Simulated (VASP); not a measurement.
# Ga (Im-3m) in VASP: further runs

Runs on Ga. Level: PBE. Tasks: electric field gradients.

Everything below comes from runs of VASP 6.6.1. Logs are shortened: lines on timing, memory, paths and dates and some standing lists are left out, and cuts for length are marked.

## (1) Starting point

It takes space group Im-3m (No. 229, cubic). The conventional cell has a = 3.376 Å, b = 3.376 Å, c = 3.376 Å, α = 90.00°, β = 90.00°, γ = 90.00°. Around Ga (site symmetry m-3m) lie 8 Ga at 2.92 Å.

This isn't the form of Ga at room conditions, which is orthorhombic.

## (2) Electric field gradients, PBE (z stretched by -3 % at fixed volume, PAW files)

INCAR

```
ALGO     = Normal         # electronic algorithm
EDIFF    = 1E-8           # SCF threshold, eV
ENCUT    = 520            # plane-wave cutoff, eV
GGA      = PE             # functional
ISIF     = 2              # what is computed and relaxed
ISMEAR   = -1             # smearing method
LASPH    = True           # aspherical terms in the spheres
LCHARG   = False          # write CHGCAR
LEFG     = True         
LREAL    = False          # projectors in reciprocal space
LWAVE    = False          # write WAVECAR
NBANDS   = 12             # bands
NELM     = 60             # most SCF steps
PREC     = Accurate       # precision mode
SIGMA    = 0.03           # smearing width, eV
```

KPOINTS

```
k-points
0
Gamma
  17 17 17
```

POSCAR

```
Ga
1.0
   -1.7138814724      1.7138814724      1.6373381664
    1.7138814724     -1.7138814724      1.6373381664
    1.7138814724      1.7138814724     -1.6373381664
Ga
1
Direct
    0.0000000000      0.0000000000      0.0000000000
```

Potentials or basis: VASP PAW PBE potentials, release 64 (Ga_d).

Launch:

```sh
$ cat potpaw_PBE.64/Ga_d/POTCAR > POTCAR
$ mpirun -np 1 vasp_std > vasp.out
```

OUTCAR:

```text
EDIFF = 1E-8
   ENCUT = 520
   GGA = PE
   ISIF = 2
   ISMEAR = -1
   LASPH = True
   LREAL = False
   NELM = 60
   PREC = Accurate

 ion  position               nearest neighbor table
   1  0.000  0.000  0.000-

  LATTYP: Found a body centered tetragonal cell.
 ALAT       =     3.4277629448
 C/A-ratio  =     0.9553392068

  Lattice vectors:

 A1 = (  -1.7138814724,   1.7138814724,   1.6373381664)
 A2 = (   1.7138814724,  -1.7138814724,   1.6373381664)
 A3 = (   1.7138814724,   1.7138814724,  -1.6373381664)

Analysis of symmetry for initial positions (statically):
=====================================================================
 Subroutine PRICEL returns:
 Original cell was already a primitive cell.

 Routine SETGRP: Setting up the symmetry group for a
 body centered tetragonal supercell.

 Subroutine GETGRP returns: Found 16 space group operations
 (whereof 16 operations were pure point group operations)
 out of a pool of 16 trial point group operations.

The static configuration has the point symmetry D_4h.

Analysis of symmetry for dynamics (positions and initial velocities):
=====================================================================
 Subroutine PRICEL returns:
 Original cell was already a primitive cell.

 Routine SETGRP: Setting up the symmetry group for a
 body centered tetragonal supercell.

 Subroutine GETGRP returns: Found 16 space group operations
 (whereof 16 operations were pure point group operations)
 out of a pool of 16 trial point group operations.

The dynamic configuration has the point symmetry D_4h.

 Subroutine INISYM returns: Found 16 space group operations
 (whereof 16 operations are pure point group operations),
 and found     1 'primitive' translations

----------------------------------------------------------------------------------------

                                     Primitive cell

  volume of cell :      19.2380

  direct lattice vectors                    reciprocal lattice vectors
    -1.713881472  1.713881472  1.637338166     0.000000000  0.291735460  0.305373691
     1.713881472 -1.713881472  1.637338166     0.291735460  0.000000000  0.305373691
[... 128 lines left out ...]
  free energy    TOTEN  =        -2.87218077 eV

  energy without entropy =       -2.87064472  energy(sigma->0) =       -2.87141275

 E-fermi :   5.3795     XC(G=0): -10.9240

 val. band max:        5.3715582661   @ k =  -0.4706  -0.4706   0.3529
 cond. band min:       5.3824875583   @ k =   0.2941   0.2941   0.0000
 fundamental gap:      0.0109292922
 Fermi energy:         5.3794886406

 k-point     1 :       0.0000    0.0000    0.0000
  band No.  band energies     occupation
      1      -9.5500      2.00000
      2      -9.5237      2.00000
      3      -9.5237      2.00000
      4      -9.3698      2.00000
      5      -9.3443      2.00000
      6      -5.5132      2.00000
      7      17.5366      0.00000
      8      17.5366      0.00000
      9      17.9863      0.00000
     10      21.6096      0.00000
     11      22.7734      0.00000
     12      22.7745      0.00000
[... 331 lines left out ...]
 k-point    24 :      -0.1176    0.0588    0.0000
  band No.  band energies     occupation
      1      -9.5459      2.00000
      2      -9.5258      2.00000
      3      -9.5001      2.00000
      4      -9.3753      2.00000
      5      -9.3475      2.00000
      6      -5.2387      2.00000
      7      15.4183      0.00000
      8      16.5004      0.00000
      9      17.1020      0.00000
     10      20.4924      0.00000
     11      20.7342      0.00000
     12      22.2728      0.00000

 [... further k-points ...]

------------------------ aborting loop because EDIFF is reached ----------------------------------------

  FORCE on cell =-STRESS in cart. coord.  units (eV):
  Direction    XX          YY          ZZ          XY          YZ          ZX
  --------------------------------------------------------------------------------------
  -------------------------------------------------------------------------------------
  Total       -0.0127515     -0.0127515      0.0332667      0.0000000      0.0000000      0.0000000
  in kB       -1.0619652     -1.0619652      2.7705100      0.0000000      0.0000000      0.0000000
  external PRESSURE =       0.2155265 kB  Pullay stress =       0.0000000 kB

 VOLUME and BASIS-vectors are now :
 -----------------------------------------------------------------------------
  energy-cutoff  :      520.00
  volume of cell :       19.24
      direct lattice vectors                 reciprocal lattice vectors
    -1.713881472  1.713881472  1.637338166     0.000000000  0.291735460  0.305373691
     1.713881472 -1.713881472  1.637338166     0.291735460  0.000000000  0.305373691
     1.713881472  1.713881472 -1.637338166     0.291735460  0.291735460  0.000000000

 POSITION                                       TOTAL-FORCE (eV/Angst)
 -----------------------------------------------------------------------------------
      0.00000      0.00000      0.00000         0.000000      0.000000      0.000000
 -----------------------------------------------------------------------------------
    total drift:                                0.000000      0.000000      0.000000

  FREE ENERGIE OF THE ION-ELECTRON SYSTEM (eV)
  ---------------------------------------------------
  free  energy   TOTEN  =        -2.8721807743 eV

  energy  without entropy=       -2.8706447231  energy(sigma->0) =       -2.87141275

 Electric field gradients (V/A^2)
---------------------------------------------------------------------
 ion       V_xx      V_yy      V_zz      V_xy      V_xz      V_yz
---------------------------------------------------------------------
   1       0.380     0.380    -0.760     0.001     0.001     0.001
---------------------------------------------------------------------

 Electric field gradients after diagonalization (V/A^2)
 (convention: |V_zz| > |V_xx| > |V_yy|)
----------------------------------------------------------------------
 ion       V_xx      V_yy      V_zz     asymmetry (V_yy - V_xx)/ V_zz
----------------------------------------------------------------------
   1       0.381     0.379    -0.760       0.002
----------------------------------------------------------------------

           NMR quadrupolar parameters

 Cq : quadrupolar parameter    Cq=e*Q*V_zz/h
 eta: asymmetry parameters     (V_yy - V_xx)/ V_zz
 Q  : nuclear electric quadrupole moment in mb (millibarn)
----------------------------------------------------------------------
 ion       Cq(MHz)       eta       Q (mb)
----------------------------------------------------------------------
   1      -0.002       0.002       1.000
----------------------------------------------------------------------
```

OSZICAR:

```text
N       E                     dE             d eps       ncg     rms          rms(c)
DAV:   1     0.442977861112E+02    0.44298E+02   -0.66405E+03 10424   0.186E+03
DAV:   2    -0.696847418249E+00   -0.44995E+02   -0.43434E+02 10348   0.265E+02
DAV:   3    -0.287945127146E+01   -0.21826E+01   -0.21776E+01 11180   0.460E+01
DAV:   4    -0.289812996581E+01   -0.18679E-01   -0.18676E-01 11172   0.459E+00
DAV:   5    -0.289833845500E+01   -0.20849E-03   -0.20849E-03 11448   0.462E-01    0.781E-01
DAV:   6    -0.287760190685E+01    0.20737E-01   -0.32009E-02 11740   0.353E+00    0.393E-01
DAV:   7    -0.287271140318E+01    0.48905E-02   -0.63389E-03 15072   0.128E+00    0.107E-01
DAV:   8    -0.287217659237E+01    0.53481E-03   -0.55936E-04 11432   0.418E-01    0.733E-03
DAV:   9    -0.287217975859E+01   -0.31662E-05   -0.60213E-06 14116   0.348E-02    0.323E-03
DAV:  10    -0.287218088054E+01   -0.11219E-05   -0.35132E-07 11120   0.569E-03    0.262E-04
DAV:  11    -0.287218084945E+01    0.31082E-07   -0.25756E-09  8100   0.532E-04    0.152E-04
DAV:  12    -0.287218077116E+01    0.78292E-07   -0.20464E-09  6284   0.841E-04    0.126E-05
DAV:  13    -0.287218077433E+01   -0.31732E-08   -0.12221E-10  5620   0.170E-04
   1 F= -.28721808E+01 E0= -.28714127E+01  d E =-.153605E-02
```

It took 45 s on 1 thread of Intel Xeon 6975P-C (Granite Rapids), shared host; peak memory 0.21 GiB.

Results:

```yaml
Free_energy: -2.8722 eV
Pressure: 0.0 GPa
Band_gap_on_the_k_mesh: none (metal or under the smearing width)
```

Stress tensor (GPa, compression positive):
```
-0.11  0.00  0.00
 0.00 -0.11  0.00
 0.00  0.00  0.28
```

Levels at points of the mesh, in eV from the Fermi level:
```
           k point  band 2  band 3  band 4  band 5  band 6  band 7  band 8  band 9  band 10  band 11
(0.00, 0.00, 0.00)  -14.90  -14.90  -14.75  -14.72  -10.89   12.16   12.16   12.61    16.23    17.39
```

Electric field gradients, principal values (V/Å²):
| atom | Vxx | Vyy | Vzz |
| --- | --- | --- | --- |
| 1 Ga | 0.379 | 0.381 | -0.760 |

## (3) Electric field gradients, PBE

INCAR

```
PREC = Accurate
ENCUT = 520
EDIFF = 1E-8
ISMEAR = -1
SIGMA = 0.03
LREAL = False
LASPH = True
NELM = 100
ALGO = Normal
ISIF = 2
LWAVE = False
LCHARG = False
GGA = PE
LEFG = True
NBANDS = 12
```

KPOINTS

```
regular mesh
0
Gamma
  13 13 13
```

POSCAR

```
Ga
1.0
   -1.6879774911      1.6879774911      1.6879774911
    1.6879774911     -1.6879774911      1.6879774911
    1.6879774911      1.6879774911     -1.6879774911
Ga
1
Direct
    0.0000000000      0.0000000000      0.0000000000
```

Potentials or basis: VASP PAW PBE potentials, release 64 (Ga_d).

Launch:

```sh
$ cat potpaw_PBE.64/Ga_d/POTCAR > POTCAR
$ mpirun -np 1 vasp_std > vasp.out
```

OUTCAR:

```text
PREC = Accurate
   ENCUT = 520
   EDIFF = 1E-8
   ISMEAR = -1
   LREAL = False
   LASPH = True
   NELM = 100
   ISIF = 2
   GGA = PE

 ion  position               nearest neighbor table
   1  0.000  0.000  0.000-

  LATTYP: Found a body centered cubic cell.
 ALAT       =     3.3759549822

  Lattice vectors:

 A1 = (  -1.6879774911,   1.6879774911,   1.6879774911)
 A2 = (   1.6879774911,  -1.6879774911,   1.6879774911)
 A3 = (   1.6879774911,   1.6879774911,  -1.6879774911)

Analysis of symmetry for initial positions (statically):
=====================================================================
 Subroutine PRICEL returns:
 Original cell was already a primitive cell.

 Routine SETGRP: Setting up the symmetry group for a
 body centered cubic supercell.

 Subroutine GETGRP returns: Found 48 space group operations
 (whereof 48 operations were pure point group operations)
 out of a pool of 48 trial point group operations.

The static configuration has the point symmetry O_h .

Analysis of symmetry for dynamics (positions and initial velocities):
=====================================================================
 Subroutine PRICEL returns:
 Original cell was already a primitive cell.

 Routine SETGRP: Setting up the symmetry group for a
 body centered cubic supercell.

 Subroutine GETGRP returns: Found 48 space group operations
 (whereof 48 operations were pure point group operations)
 out of a pool of 48 trial point group operations.

The dynamic configuration has the point symmetry O_h .

 Subroutine INISYM returns: Found 48 space group operations
 (whereof 48 operations are pure point group operations),
 and found     1 'primitive' translations

----------------------------------------------------------------------------------------

                                     Primitive cell

  volume of cell :      19.2380

  direct lattice vectors                    reciprocal lattice vectors
    -1.687977491  1.687977491  1.687977491     0.000000000  0.296212481  0.296212481
     1.687977491 -1.687977491  1.687977491     0.296212481  0.000000000  0.296212481
     1.687977491  1.687977491 -1.687977491     0.296212481  0.296212481  0.000000000

  length of vectors
     2.923662777  2.923662777  2.923662777     0.418907708  0.418907708  0.418907708

  position of ions in fractional coordinates (direct lattice)
     0.000000000  0.000000000  0.000000000

  ion indices of the primitive-cell ions
   primitive index   ion index
                 1           1

----------------------------------------------------------------------------------------

 KPOINTS: regular mesh

Automatic generation of k-mesh.
 Grid dimensions read from file:
 generate k-points for:   13   13   13

 Generating k-lattice:

  Cartesian coordinates                     Fractional coordinates (reciprocal lattice)
[... 73 lines left out ...]
   EMIN   =  10.00;   EMAX   =-10.00  energy-range for DOS
   EFERMI =   0.00;   METHOD = LEGACY
   ISMEAR =    -1;   SIGMA  =   0.03  broadening in eV -4-tet -1-fermi 0-gaus
   EFERMI_NEDOS =   21; number of points for ismear=-14 and -15
   IALGO  =     38    algorithm
   IMIX   =      4    mixing-type and parameters
     AMIX     =   0.40;   BMIX     =  1.00
     AMIX_MAG =   1.60;   BMIX_MAG =  1.00
  volume/ion in A,a.u.               =      19.24       129.82
  Fermi-wavevector in a.u.,A,eV,Ry     =   1.436600  2.714781 28.079983  2.063821
  Thomas-Fermi vector in A             =   2.555771
   LORBIT       =      0    0 simple, 1 ext, 2 COOP (PROOUT), +10 PAW based schemes
   GGA     = PE    functional components
   LHFCALC =     F    Hartree Fock is set to
   AEXX    =    0.0000 exact exchange contribution
   IVDW    =     0    specifies the selected vdW correction
   LEPSILON=     F    determine dielectric tensor
   LRPA    =     F    only Hartree local field effects (RPA)
 non-spin polarized calculation
  energy-cutoff  :      520.00
  volume of cell :       19.24
 maximum number of plane-waves:       539
 NGX is ok and might be reduce to    24
   NGX = 11   NGY = 11   NGZ = 11

 number of electron      12.9999990 magnetization

 Free energy of the ion-electron system (eV)
  ---------------------------------------------------
  ext. energy  EPLUGINS =         0.00000000
  ---------------------------------------------------
  free energy    TOTEN  =        -2.87471692 eV

  energy without entropy =       -2.87366976  energy(sigma->0) =       -2.87419334

 E-fermi :   5.4042     XC(G=0): -10.9253

 val. band max:        5.3510829336   @ k =  -0.3846  -0.3846   0.0769
 cond. band min:       5.4166063448   @ k =  -0.3846   0.3846   0.1538
 fundamental gap:      0.0655234112
 Fermi energy:         5.4042180823

 k-point     1 :       0.0000    0.0000    0.0000
  band No.  band energies     occupation
      1      -9.5372      2.00000
      2      -9.5372      2.00000
      3      -9.5372      2.00000
      4      -9.3586      2.00000
      5      -9.3586      2.00000
      6      -5.5133      2.00000
      7      17.7131      0.00000
      8      17.7131      0.00000
      9      17.7131      0.00000
     10      22.3578      0.00000
     11      22.3578      0.00000
     12      22.3578      0.00000
[... 331 lines left out ...]
 k-point    24 :       0.2308    0.0769    0.0769
  band No.  band energies     occupation
      1      -9.5843      2.00000
      2      -9.5470      2.00000
      3      -9.3792      2.00000
      4      -9.3600      2.00000
      5      -9.3476      2.00000
      6      -2.6194      2.00000
      7       7.6944      0.00000
      8      11.3451      0.00000
      9      12.5263      0.00000
     10      20.3422      0.00000
     11      20.6324      0.00000
     12      24.0627      0.00000

 [... further k-points ...]

------------------------ aborting loop because EDIFF is reached ----------------------------------------

  FORCE on cell =-STRESS in cart. coord.  units (eV):
  Direction    XX          YY          ZZ          XY          YZ          ZX
  --------------------------------------------------------------------------------------
  -------------------------------------------------------------------------------------
  Total       -0.0200978     -0.0200978     -0.0200978      0.0000000      0.0000000      0.0000000
  in kB       -1.6737807     -1.6737807     -1.6737807      0.0000000      0.0000000      0.0000000
  external PRESSURE =      -1.6737807 kB  Pullay stress =       0.0000000 kB

 VOLUME and BASIS-vectors are now :
 -----------------------------------------------------------------------------
  energy-cutoff  :      520.00
  volume of cell :       19.24
      direct lattice vectors                 reciprocal lattice vectors
    -1.687977491  1.687977491  1.687977491     0.000000000  0.296212481  0.296212481
     1.687977491 -1.687977491  1.687977491     0.296212481  0.000000000  0.296212481
     1.687977491  1.687977491 -1.687977491     0.296212481  0.296212481  0.000000000

 POSITION                                       TOTAL-FORCE (eV/Angst)
 -----------------------------------------------------------------------------------
      0.00000      0.00000      0.00000         0.000000      0.000000      0.000000
 -----------------------------------------------------------------------------------
    total drift:                                0.000000      0.000000     -0.000000

  FREE ENERGIE OF THE ION-ELECTRON SYSTEM (eV)
  ---------------------------------------------------
  free  energy   TOTEN  =        -2.8747169176 eV

  energy  without entropy=       -2.8736697615  energy(sigma->0) =       -2.87419334

 Electric field gradients (V/A^2)
---------------------------------------------------------------------
 ion       V_xx      V_yy      V_zz      V_xy      V_xz      V_yz
---------------------------------------------------------------------
   1      -0.000    -0.000    -0.000     0.001     0.001     0.001
---------------------------------------------------------------------

 Electric field gradients after diagonalization (V/A^2)
 (convention: |V_zz| > |V_xx| > |V_yy|)
----------------------------------------------------------------------
 ion       V_xx      V_yy      V_zz     asymmetry (V_yy - V_xx)/ V_zz
----------------------------------------------------------------------
   1      -0.001    -0.001     0.002       0.000
----------------------------------------------------------------------

           NMR quadrupolar parameters

 Cq : quadrupolar parameter    Cq=e*Q*V_zz/h
 eta: asymmetry parameters     (V_yy - V_xx)/ V_zz
 Q  : nuclear electric quadrupole moment in mb (millibarn)
----------------------------------------------------------------------
 ion       Cq(MHz)       eta       Q (mb)
----------------------------------------------------------------------
   1       0.000       0.000       1.000
----------------------------------------------------------------------
```

stdout:

```text
POSCAR found type information on POSCAR Ga
 POSCAR found :  1 types and       1 ions
 scaLAPACK will be used
 LDA part: xc-table for (Slater+PW92), standard interpolation
 POSCAR, INCAR and KPOINTS ok, starting setup
 FFT: planning ... GRIDC
 FFT: planning ... GRID_SOFT
 FFT: planning ... GRID
 WAVECAR not read
 entering main loop
ion   1
```

Wall time 12 s (1 thread of Intel Xeon 6975P-C (Granite Rapids), shared host); peak memory 0.14 GiB.

What came out:

| Property | Result |
| --- | --- |
| Free energy | -2.8747 eV |
| Pressure | -0.2 GPa |
| Band gap on the k mesh | none (metal or under the smearing width) |

Levels at points of the mesh, in eV from the Fermi level:
```tsv
k point	band 2	band 3	band 4	band 5	band 6	band 7	band 8	band 9	band 10	band 11
(0.00, 0.00, 0.00)	-14.94	-14.94	-14.76	-14.76	-10.92	12.31	12.31	12.31	16.95	16.95
```

Electric field gradients, principal values (V/Å²):
| atom | Vxx | Vyy | Vzz |
| --- | --- | --- | --- |
| 1 Ga | -0.001 | -0.001 | 0.002 |
